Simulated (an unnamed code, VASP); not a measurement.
# Si27C26N (N_C): VASP beside the unnamed code

Wanted: the spread between two codes on one cell, functional and k mesh. Of the first pair: The structure shown is the start of the unnamed-code relaxation below; VASP solves that cell, so the two are compared at the walk's first step.

Main program and level: unnamed code; plane waves, with VASP 6.6.1 beside it; r2SCAN.

### Step 1. Set-up

The cell holds 54 atoms: 27 Si, 26 C and 1 N. Cell: a = 9.242 Å, b = 9.242 Å, c = 9.242 Å, α = 60.0°, β = 60.0°, γ = 60.0°. It derives from SiC (SiC (F-43m)). Nearest the centre at fractional (0.417, 0.417, 0.417): N54 at 0.05 Å, Si17 at 1.84 Å, Si14 at 1.85 Å, Si15 at 1.91 Å, Si23 at 1.92 Å, C32 at 3.03 Å, C39 at 3.05 Å, C40 at 3.06 Å. The cell carries charge −1.

Structure file:

```xyz
54
Lattice="0.0000 6.5349 6.5349 6.5349 0.0000 6.5349 6.5349 6.5349 0.0000" Properties=species:S:1:pos:R:3 pbc="T T T"
Si    6.5530   13.0237    6.5421
Si    2.1838    8.6651    6.5224
Si   10.8421    4.3543    6.5423
Si    2.2019    0.0440    2.1813
Si    4.3352    8.6880    8.6757
Si    6.5663   10.8745    8.6782
Si   10.8888   13.0308   10.8603
Si    6.5501    2.1613    4.4011
Si    8.6732    4.3424    4.3830
Si   13.0217    8.7002    8.7176
Si    8.6872    4.3807    8.7484
Si    4.3200    6.5146    2.2056
Si    2.1956    2.2092    4.3919
Si    4.4049    4.3534    4.3692
Si    6.5317    6.5848    4.3563
Si    4.3360    2.2233    6.5275
Si    6.5005    4.3910    6.5232
Si    8.7576    6.5576    6.5379
Si    6.5498    4.3736   10.8469
Si    8.6632    6.5344   10.8937
Si    4.3858    8.7138    4.3972
Si    8.6685   10.9083    6.5199
Si    4.3069    6.5358    6.5405
Si    6.5434    8.7571    6.5125
Si   10.8634   10.8756    8.6750
Si    6.5049    6.5068    8.7417
Si    8.7165    8.7327    8.6673
C     1.0779    1.0738    1.0429
C     3.2367    3.3046    1.0758
C     5.4892    5.4614    1.0701
C     3.2469    1.0919    3.2219
C     5.4278    3.3044    3.2960
C     7.6365    5.4896    3.2468
C     5.4950    1.0920    5.4379
C     7.5966    3.2282    5.4602
C     9.8011    5.4702    5.4893
C     1.0942    3.2643    3.2178
C     3.2538    5.4651    3.2234
C     5.4700    7.6200    3.3110
C     3.3151    3.2558    5.4364
C     7.6638    7.6532    5.4540
C     5.4183    3.2302    7.6429
C     7.6621    5.4551    7.6551
C     9.7930    7.6713    7.6107
C     1.1073    5.4563    5.4004
C     3.2608    7.6710    5.4298
C     5.4506    9.7669    5.4108
C     3.2521    5.4620    7.5793
C     5.4296    7.6089    7.6689
C     7.6117    9.8440    7.5994
C     5.4315    5.4019    9.7829
C     7.6440    7.5851    9.8265
C     9.8374    9.8349    9.8168
N     5.4219    5.4625    5.4864
```

### Step 2. The unnamed code: relaxation, r2SCAN

The unnamed code runs on its PAW soft_1 files.

The two programs are compared at the cell with which this relaxation starts, whose forces are those of its first step.

Contents of input.yaml:

```yaml
crystal:
  lattice:
    - [0.0, 2.17829624, 2.17829624]
    - [2.17829624, 0.0, 2.17829624]
    - [2.17829624, 2.17829624, 0.0]
  atoms:
    - { symbol: Si, position: [0.0, 0.0, 0.0] }
    - { symbol: C, position: [0.25, 0.25, 0.25] }
  supercell: [3, 3, 3]
  defects: [{ substitution: { at: 27, symbol: "N" } }]
total_charge: -1
basis:
  ecutwfc: 500
  xc_grid: 2
hamiltonian:
  xc: r2scan
  pseudopotentials: { kind: paw, paw: { folder: soft_1 } }
kpoints:
  mp_grid: { grid: [2, 2, 2], shift: [0.5, 0.5, 0.5] }
scf:
  occupations: { method: fixed }
  max_iter: 60
output:
  forces: true
  charged_corrections: { epsilon: 7.06, static_epsilon: 10.43 }
relax:
  f_tol: 0.02
  max_steps: 80
  random_displacement: { amplitude: 0.05, seed: 9415 }
checkpoint:
  write: "../qm1.relax.run"
  compress: false
  write_wavefunctions: true
  write_every: 100000
```

Command:

```console
$ dft run input.yaml --threads 4 --pin off --max-ram 7536MiB --backend cpu --events-out ev --progress --plain --runs-dir out
```

Numbers of over 12 decimals in the logs are rounded to 6 here.

Log:

```text
Engine: dft, x86_64-unknown-linux-gnu
Pseudopotentials: kind: paw
Pseudopotential: Si, paw, valence charge 4, recommended cutoff 500 eV (meta_gga), soft_1/Si.paw
Pseudopotential: C, paw, valence charge 4, recommended cutoff 500 eV (meta_gga), soft_1/C.paw
Pseudopotential: N, paw, valence charge 5, recommended cutoff 500 eV (meta_gga), soft_1/N.paw
Functional definition: r2SCAN
  parameter k0 = 0.174
  parameter k1 = 0.065
  parameter a1 = 4.9479
  exchange = r2scan_x(k0 = k0, k1 = k1, a1 = a1)
  correlation = r2scan_c
Crystal: 54 atoms, lattice volume = 558.142 Å³
Basis set: ecut = 500 eV, 14163 PW (Γ), exchange–correlation on 144×144×144 points (8 copies of the dense FFT grid, shifted against one another)
Bands: 163, of which v1, the nominal top of the filled ones, is band 109 counted from 1 (108 counted from 0)
Symmetry: 1 space group operations
k-points: 4 of 8 (time reversal used)
Non-local potential: Si, projectors of the file, l = 0: 2, l = 1: 2, l = 2: 1
Non-local potential: C, projectors of the file, l = 0: 2, l = 1: 2, l = 2: 1
Non-local potential: N, projectors of the file, l = 0: 2, l = 1: 2, l = 2: 1
PAW form: soft (Blöchl's): semilocal exchange-correlation on the pseudo side does not see the compensation charge
PAW frozen core: Si, regenerated for the run's functional (the file was generated under x = pbe(κ = 0.804, μ = 0.219515), c = pbe(β = 0.066725))
PAW frozen core: C, regenerated for the run's functional (the file was generated under x = pbe(κ = 0.804, μ = 0.219515), c = pbe(β = 0.066725))
PAW frozen core: N, regenerated for the run's functional (the file was generated under x = pbe(κ = 0.804, μ = 0.219515), c = pbe(β = 0.066725))
PAW one-centre angular grid: Si, 302 points (default); XC on 160 Gauss nodes
PAW one-centre angular grid: C, 302 points (default); XC on 219 of its mesh's 2255 points in the sphere
PAW one-centre angular grid: N, 302 points (default); XC on 160 Gauss nodes
Initial density: superposition of atomic densities (chi_scale 0.1, normalization cell, long waves kept (reshape's long-wave potential 0.17 eV rms))
Initial wavefunctions: pseudopotential atomic-orbital guess
Functional: x = r2scan, c = r2scan; τ floored in thin density (d = 2e-4 eV/Å³)
SCF iter   1: F=—  HF=-24215.398830 eV  |F-HF|=—  |Δ(HF+E_count)|=         —  Δρ=1.30e-1  dr2=1.22e2  dr2_τ=1.36e1  ethr=3.10e-3  ⟨swp⟩=5.0  Hψ=2277  notcnv=0  defer=208
preconditioner: auto → Resta (q_TF=auto, 2.333 Å⁻¹)  ε∞=3.9  [insulator: Δε(μ)=0.033 eV  Ē_g=13.648 eV  n_scr=112 (ndim 8)  ℏωp=23.2 eV  f_vac=0.000  ε∞_Penn≈3.9]
SCF iter   2: F=—  HF=-24185.363682 eV  |F-HF|=—  |Δ(HF+E_count)|=    3.00e1  Δρ=4.87e-2  dr2=1.30e1  dr2_τ=1.34e0  ethr=3.10e-3  ⟨swp⟩=3.5  Hψ=1488  notcnv=0  defer=205
SCF iter   3: F=—  HF=-24185.637383 eV  |F-HF|=—  |Δ(HF+E_count)|=   2.74e-1  Δρ=1.86e-2  dr2=1.24e0  dr2_τ=4.67e-2  ethr=3.10e-3  ⟨swp⟩=3.0  Hψ=1137  notcnv=0  defer=208
SCF iter   4: F=—  HF=-24185.884190 eV  |F-HF|=—  |Δ(HF+E_count)|=   2.47e-1  Δρ=3.33e-3  dr2=5.52e-2  dr2_τ=1.10e-2  ethr=5.69e-4  ⟨swp⟩=2.0  Hψ=792  notcnv=0  defer=208
SCF iter   5: F=—  HF=-24185.876286 eV  |F-HF|=—  |Δ(HF+E_count)|=   7.90e-3  Δρ=9.66e-4  dr2=3.89e-3  dr2_τ=6.80e-4  ethr=2.53e-5  ⟨swp⟩=2.8  Hψ=908  notcnv=0  defer=208
SCF iter   6: F=—  HF=-24185.876454 eV  |F-HF|=—  |Δ(HF+E_count)|=   1.68e-4  Δρ=2.48e-4  dr2=3.29e-4  dr2_τ=2.09e-5  ethr=1.79e-6  ⟨swp⟩=2.0  Hψ=1096  notcnv=0  defer=208
SCF iter   7: F=—  HF=-24185.876580 eV  |F-HF|=—  |Δ(HF+E_count)|=   1.26e-4  Δρ=5.65e-5  dr2=1.48e-5  dr2_τ=9.44e-7  ethr=1.51e-7  ⟨swp⟩=2.0  Hψ=895  notcnv=0  defer=208
SCF iter   8: F=-24185.876587 eV  HF=-24185.876587 eV  |F-HF|=2.08e-7  |Δ(HF+E_count)|=   7.00e-6  Δρ=1.35e-5  dr2=1.08e-6  dr2_τ=1.05e-7  ethr=4.59e-9  ⟨swp⟩=4.2  Hψ=1869  notcnv=0
SCF 1 converged in 8 iterations: F = -24185.876587 eV  dr2 = 1.08e-6
  greatest PAW one-centre occupation: 0.805 electrons in one spin orbital (limit 2), on the N atom at site 27 (counted from 0), in its partial waves of l = 0
relax step   1: F+E_penalty+E_count = -24185.87658704 eV  Δ(F+E_penalty+E_count) = +0.000e0 eV  max|allowed force component| = 2.287e0 eV/Å  Δτ_max = 0.0000 Å  (8 SCF iters, dr2 threshold 1.00e-5 eV, accepted)
Initial density: handed on by an earlier stage of this run
Initial wavefunctions: those handed on with the density
iter 1 solved again at ethr=1.47e-4 eV; its pass at ethr=3.10e-3 eV (dr2=3.20e-1 eV) is discarded
SCF iter   1: F=—  HF=-24187.293186 eV  |F-HF|=—  |Δ(HF+E_count)|=         —  Δρ=6.88e-3  dr2=3.34e-1  dr2_τ=2.99e-1  ethr=1.47e-4  ⟨swp⟩=2.0  Hψ=2164  notcnv=0  defer=201
preconditioner: auto → Resta (q_TF=auto, 2.333 Å⁻¹)  ε∞=4.3  [insulator: Δε(μ)=0.214 eV  Ē_g=12.867 eV  n_scr=112 (ndim 8)  ℏωp=23.2 eV  f_vac=0.000  ε∞_Penn≈4.3]
[...]
k-point 2: bands = [... 105 lower, 8.6295, 8.8595, 9.0735, 11.4673, 12.6523, 12.7790, 13.2062, 13.3700, ... 50 higher]
  k-point 3: bands = [... 105 lower, 8.6295, 8.8596, 9.0732, 11.4674, 12.6520, 12.7793, 13.2065, 13.3703, ... 50 higher]
--- Relaxed structure (5 steps of the walk, 5 accepted, 0 SCFs on fresh bases) ---
  F+E_penalty+E_count = -24187.77681918 eV   max|allowed force component| = 1.535e-2 eV/Å
  atoms:
    - { symbol: Si, position: [2.7608980449423293e-5, -0.00103077, 0.000150115] }
    - { symbol: C, position: [0.083526, 0.082442, 0.083573] }
    - { symbol: Si, position: [0.000666909, -0.000365437, 0.333409] }
    - { symbol: C, position: [0.083484, 0.082366, 0.417548] }
    - { symbol: Si, position: [-4.0153426366795514e-5, -0.00114881, 0.667748] }
    - { symbol: C, position: [0.083764, 0.082700, 0.750230] }
    - { symbol: Si, position: [0.00066791, 0.332235, 0.000798529] }
    - { symbol: C, position: [0.083483, 0.416403, 0.083522] }
    - { symbol: Si, position: [0.00126961, 0.331817, 0.332922] }
    - { symbol: C, position: [0.084289, 0.416325, 0.417448] }
    - { symbol: Si, position: [2.2847971919787158e-5, 0.332356, 0.667477] }
    - { symbol: C, position: [0.084637, 0.416243, 0.748976] }
    - { symbol: Si, position: [-3.706827408955782e-5, 0.666539, 1.8960683514923637e-5] }
    - { symbol: C, position: [0.083768, 0.749073, 0.083827] }
    - { symbol: Si, position: [4.6418522560987e-5, 0.666269, 0.333536] }
    - { symbol: C, position: [0.084643, 0.747803, 0.417415] }
    - { symbol: Si, position: [0.000157731, 0.666058, 0.667238] }
    - { symbol: C, position: [0.083907, 0.749084, 0.750267] }
    - { symbol: Si, position: [0.333336, -0.000379727, 0.000756158] }
    - { symbol: C, position: [0.417485, 0.082373, 0.083561] }
    - { symbol: Si, position: [0.332890, 0.000177034, 0.332973] }
    - { symbol: C, position: [0.417395, 0.083249, 0.417469] }
    - { symbol: Si, position: [0.333469, -0.00107723, 0.667462] }
    - { symbol: C, position: [0.417308, 0.083578, 0.748967] }
    - { symbol: Si, position: [0.332869, 0.331810, 0.00133574] }
    - { symbol: C, position: [0.417386, 0.416318, 0.084380] }
    - { symbol: Si, position: [0.332027, 0.331005, 0.332116] }
    - { symbol: N, position: [0.416870, 0.415880, 0.416954] }
    - { symbol: Si, position: [0.332020, 0.331030, 0.671448] }
    - { symbol: C, position: [0.417264, 0.416170, 0.749115] }
    - { symbol: Si, position: [0.333466, 0.666267, 0.000107865] }
    - { symbol: C, position: [0.417342, 0.747814, 0.084706] }
    - { symbol: Si, position: [0.332122, 0.670107, 0.332227] }
    - { symbol: C, position: [0.417266, 0.747931, 0.417332] }
    - { symbol: Si, position: [0.333934, 0.665911, 0.667059] }
    - { symbol: C, position: [0.416950, 0.749351, 0.750485] }
    - { symbol: Si, position: [0.667654, -0.00113331, 3.445821919301206e-5] }
    - { symbol: C, position: [0.750193, 0.082681, 0.083821] }
    - { symbol: Si, position: [0.667374, -0.00108609, 0.333562] }
    - { symbol: C, position: [0.748907, 0.083578, 0.417356] }
    - { symbol: Si, position: [0.667153, -0.000976929, 0.667244] }
    - { symbol: C, position: [0.750212, 0.082831, 0.750250] }
    - { symbol: Si, position: [0.667393, 0.332379, 7.161454061765937e-5] }
    - { symbol: C, position: [0.748911, 0.416241, 0.084693] }
    - { symbol: Si, position: [0.671420, 0.330993, 0.332116] }
    - { symbol: C, position: [0.749023, 0.416194, 0.417344] }
    - { symbol: Si, position: [0.667015, 0.332833, 0.667095] }
    - { symbol: C, position: [0.750439, 0.415836, 0.750509] }
    - { symbol: Si, position: [0.667151, 0.666075, 0.000211228] }
    - { symbol: C, position: [0.750213, 0.749107, 0.083967] }
    - { symbol: Si, position: [0.666995, 0.665925, 0.333997] }
    - { symbol: C, position: [0.750423, 0.749334, 0.417016] }
    - { symbol: Si, position: [0.666808, 0.665749, 0.666882] }
    - { symbol: C, position: [0.750212, 0.749124, 0.750279] }
```

It took 1.9 min on 4 threads of Intel Xeon Platinum 8259CL at 2.50GHz (Skylake/Cascade Lake), shared host; peak memory 2.8 GiB.

### Step 3. VASP: single point, r2SCAN, start cell, pair 1

The same cell, functional and mesh now go to VASP, with its own data sets.

Lines of VASP's logs that name or quote its potential files are left out.

Contents of INCAR:

```
SYSTEM = Si27C26N
PREC = Accurate
ENCUT = 580
EDIFF = 1E-06
NELM = 120
ISMEAR = 0
SIGMA = 0.01
LREAL = Auto
ALGO = Normal
METAGGA = R2SCAN
LASPH = .TRUE.
NELECT = 218
NBANDS = 152
LORBIT = 11
LWAVE = .FALSE.
LCHARG = .FALSE.
ISIF = 2
ISYM = 0
GGA_COMPAT = .FALSE.
EFERMI = MIDGAP
LMIXTAU = .TRUE.
KPAR = 4
```

Contents of POSCAR:

```
Si27C26N
1.0
    0.0000000000      6.5348887282      6.5348887282
    6.5348887282      0.0000000000      6.5348887282
    6.5348887282      6.5348887282      0.0000000000
Si C N
27 26 1
Direct
    0.9956478984      0.0054619905      0.9973060750
    0.9949406178      0.0031433588      0.3310334100
    0.0041731392      0.9969676607      0.6621414962
    0.0017970467      0.3320031282      0.0049354322
    0.9968421804      0.3307549814      0.3326329017
    0.9936182540      0.3343669787      0.6704463048
    0.9948385502      0.6670490778      0.9992008280
    0.0009444690      0.6725332569      0.3297926085
    0.0039940236      0.6667113521      0.6604980864
    0.3363585198      0.9976563488      0.9949866782
    0.3398656186      0.9988573639      0.3304968286
    0.3366784182      0.0008376577      0.6602219532
    0.3370775834      0.3349854284      0.0009918302
    0.3303529853      0.3382363636      0.3358194900
    0.3373725386      0.3292545733      0.6702634402
    0.3377840223      0.6610896038      0.0024332472
    0.3377018480      0.6605133124      0.3342315517
    0.3319065695      0.6685548418      0.6715757043
    0.6634143564      0.9964264120      0.0058519742
    0.6706203705      0.9963871611      0.3293028527
    0.6675799209      0.0052956525      0.6658412531
    0.6702203637      0.3274849181      0.9990170452
    0.6709619218      0.3298936814      0.3291709453
    0.6676614066      0.3289127159      0.6723884955
    0.6646730619      0.6628130455      0.9995604363
    0.6689986902      0.6687041175      0.3267097710
    0.6643887418      0.6619170853      0.6719268962
    0.0794877345      0.0801028941      0.0848364101
    0.0875051625      0.0771219712      0.4181750621
    0.0797406845      0.0840086990      0.7559820382
    0.0816375798      0.4113995833      0.0854575377
    0.0897146110      0.4146523549      0.4159369980
    0.0841522362      0.4126957033      0.7558850205
    0.0791766351      0.7529553608      0.0879220020
    0.0835307260      0.7520080608      0.4104629951
    0.0886340264      0.7513666574      0.7484481685
    0.4122458105      0.0801564528      0.0872774616
    0.4158207757      0.0774401097      0.4204767081
    0.4178383311      0.0888258430      0.7482164124
    0.4114057043      0.4204944589      0.0868053801
    0.4164900296      0.4181071956      0.7546423826
    0.4173569151      0.7521968934      0.0769364286
    0.4168383906      0.7545752812      0.4179202759
    0.4199826675      0.7446468031      0.7539181163
    0.7459435352      0.0804439099      0.0889987610
    0.7528750228      0.0780159420      0.4209715902
    0.7442427411      0.0837482508      0.7503309856
    0.7489989812      0.4108253578      0.0868235135
    0.7535087749      0.4200233721      0.4108469343
    0.7522467030      0.4106433348      0.7541336517
    0.7462566239      0.7507759051      0.0803716822
    0.7473421818      0.7563582496      0.4133666406
    0.7509134744      0.7512966485      0.7540709880
    0.4228825639      0.4166653195      0.4130149131
```

Contents of KPOINTS:

```
Points of the shifted mesh
8
Reciprocal
 0.2500000000  0.2500000000  0.2500000000 1
 0.2500000000  0.2500000000  0.7500000000 1
 0.2500000000  0.7500000000  0.2500000000 1
 0.2500000000  0.7500000000  0.7500000000 1
 0.7500000000  0.2500000000  0.2500000000 1
 0.7500000000  0.2500000000  0.7500000000 1
 0.7500000000  0.7500000000  0.2500000000 1
 0.7500000000  0.7500000000  0.7500000000 1
```

The projector-augmented-wave data sets are Si, C and N (PBE family, release 64).

Command:

```console
$ mpirun -np 8 vasp_std
```

Log:

```text
[banner, memory and clock lines left out]
running    8 mpi-ranks, on    1 nodes
[...]
|                                                                             |
|           W    W    AA    RRRRR   N    N  II  N    N   GGGG   !!!           |
|           W    W   A  A   R    R  NN   N  II  NN   N  G    G  !!!           |
|           W    W  A    A  R    R  N N  N  II  N N  N  G       !!!           |
|           W WW W  AAAAAA  RRRRR   N  N N  II  N  N N  G  GGG   !            |
|           WW  WW  A    A  R   R   N   NN  II  N   NN  G    G                |
|           W    W  A    A  R    R  N    N  II  N    N   GGGG   !!!           |
|                                                                             |
|     For optimal performance we recommend to set                             |
|       NCORE = 2 up to number-of-cores-per-socket                            |
|     NCORE specifies how many cores store one orbital (NPAR=cpu/NCORE).      |
|     This setting can greatly improve the performance of VASP for DFT.       |
[...]
DAV:   5    -0.592555238917E+03   -0.36565E-01   -0.36524E-01  3024   0.140E+00BRMIX: very serious problems
 the old and the new charge density differ
 old charge density:   217.00000 new  218.00000
BRMIX: very serious problems
 the old and the new charge density differ
 old charge density:   217.00000 new  218.00000
BRMIX: very serious problems
 the old and the new charge density differ
 old charge density:   217.00000 new  218.00000
BRMIX: very serious problems
 the old and the new charge density differ
 old charge density:   217.00000 new  218.00000
    0.478E+01
DAV:   6    -0.529303023465E+03    0.63252E+02   -0.14594E+02  2800   0.232E+01    0.271E+01
DAV:   7    -0.502152934187E+03    0.27150E+02   -0.11366E+01  2792   0.836E+00    0.109E+01
DAV:   8    -0.505969941475E+03   -0.38170E+01   -0.12859E+01  2816   0.880E+00    0.603E+00
DAV:   9    -0.507750893459E+03   -0.17810E+01   -0.32441E+00  2752   0.519E+00    0.192E+00
[...]
DAV:  24    -0.509291175803E+03   -0.24499E-05   -0.62520E-07  1456   0.279E-03    0.447E-03
DAV:  25    -0.509291176903E+03   -0.11001E-05   -0.26540E-07  1456   0.159E-03    0.287E-03
DAV:  26    -0.509291176813E+03    0.90185E-07   -0.40881E-08  1440   0.851E-04
   1 F= -.50929118E+03 E0= -.50929118E+03  d E =-.150526E-28
```

From OUTCAR (step 3):

```text
  Total        9.5229723      9.4965783      9.1799676      0.1982779     -4.3676619     -3.0891313
  in kB       27.3362236     27.2604580     26.3516095      0.5691678    -12.5376174     -8.8675238
  external PRESSURE =      26.9827637 kB  Pullay stress =       0.0000000 kB

 POSITION                                       TOTAL-FORCE (eV/Angst)
 -----------------------------------------------------------------------------------
      6.55298     13.02373      6.54214        -0.335530      1.090517     -0.793304
      2.18381      8.66509      6.52237        -0.495959      1.416411      0.837502
     10.84209      4.35429      6.54234         1.391347      0.172393     -0.220144
      2.20186      0.04400      2.18135        -1.007785     -0.522982     -0.857570
      4.33517      8.68797      8.67570        -0.291911      1.358019      0.806061
      6.56634     10.87448      8.67824        -0.940134      1.093835      1.116645
     10.88876     13.03083     10.86025         0.167721      0.879810      0.638032
      6.55009      2.16133      4.40110        -0.371495      0.028483     -1.384017
      8.67317      4.34238      4.38298         0.652372      0.535750     -0.321866
     13.02170      8.70019      8.71764         1.398187     -0.196370     -0.432902
      8.68718      4.38074      8.74841         0.654102     -1.012063     -1.084042
      4.31995      6.51463      2.20563         1.268351      1.072383     -1.149086
      2.19557      2.20925      4.39186        -0.065393     -0.387671     -1.767322
      4.40488      4.35336      4.36916        -1.681084      0.107704     -0.911044
[...]
-----------------------------------------------------------------------------------
    total drift:                                0.006807      0.012680      0.012837

  FREE ENERGIE OF THE ION-ELECTRON SYSTEM (eV)
  ---------------------------------------------------
  free  energy   TOTEN  =      -509.2911768132 eV

  energy  without entropy=     -509.2911768132  energy(sigma->0) =     -509.29117681

[... 1 further part left out ...]
```

The cell is charged against a uniform background.

The run ends at a pressure of 2.70 GPa, with forces up to 2.4 eV/Å.

(Part 1 of 2 ends here.)

[Lines on the potential files, build, host, timing and source positions are cut from VASP's logs without a mark.]

[Logs are printed without paths, hosts, clocks, repeated set-up lines and the standing remarks that a program may print on its own settings, such as how far it seeks lower states.]

[Hosts, paths, dates, database ids (printed as entryN), source tags and the programs' standing remarks are cut or masked in the printed files.]

[VASP runs that did not converge can be left out without a line of their own.]
